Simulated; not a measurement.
Computed with DFT PBE, scalar-relativistic, plane waves, PAW. Each cell gets a short relaxation within its symmetry: 420 eV, a coarse mesh through Γ, smearing of 0.15 eV, at most 16 steps to 0.08 eV/Å and 0.8 GPa. No spin polarisation. Energies are free energies per atom, good to about 0.1 eV/atom between metallic cells, end volumes are rough, and groups of ends are read at 0.1 Å.

Two trial cells of HfZr2Se4, not yet relaxed:

A.

Space group C2/m (No. 12). a = 14.420 Å, b = 3.780 Å, c = 6.550 Å, α = 90.00°, β = 117.00°, γ = 90.00°
```
atom  site  symmetry       x       y       z
  Zr    4i         m  0.2550  0.0000  0.2550
  Hf    2a       2/m  0.0000  0.0000  0.0000
  Se    4i         m  0.3650  0.0000  0.0300
  Se    4i         m  0.1200  0.0000  0.4530
```

B.

Space group P6/mmm (No. 191). a = 4.788 Å, b = 4.788 Å, c = 8.784 Å, α = 90.00°, β = 90.00°, γ = 120.00°
```
atom  site  symmetry       x       y       z
  Zr    2e       6mm  0.0000  0.0000  0.1626
  Hf    1b     6/mmm  0.0000  0.0000  0.5000
  Se    4h       3m. 0.3333  0.6667  0.2286
```

**Question.** Compare their energies before and after the relaxation.

**Answer.** As given, A is lower by 1.15 eV/atom. Relaxed, A is lower by 1.14 eV/atom, so the order holds. A goes from C2/m at 22.7 Å³/atom to C2/m at 22.8 Å³/atom and gains 0.10 eV/atom. B goes from P6/mmm at 24.9 Å³/atom to P6/mmm at 24.2 Å³/atom and gains 0.12 eV/atom. The closest pair in A goes from Zr–Se at 2.61 Å to Hf–Se at 2.66 Å. The closest pair in B goes from Se–Se at 2.76 Å to Se–Se at 2.73 Å. At the end: counting Se atoms around Hf and Zr (those within 1.25 times the shortest such distance or 1.15 times the sum of covalent radii), A has Hf 6, Zr 6 and B has Hf 12, Zr 6.

Spin–orbit coupling, which can matter for Hf, is left out.

Timing: of two of the runs behind this (PBE cell relaxation; inputs of 7 atoms), the shorter needed 1.8 min of wall time and the longer 3.3 min, on one thread of Intel Xeon at 2.5 GHz (Skylake/Cascade Lake). Launch command: `dft run input.yaml --threads 1 --pin off --max-ram 2560MiB --backend cpu --events-out ev --progress --plain --runs-dir out`. The hosts were shared with other jobs. The program was a development build.
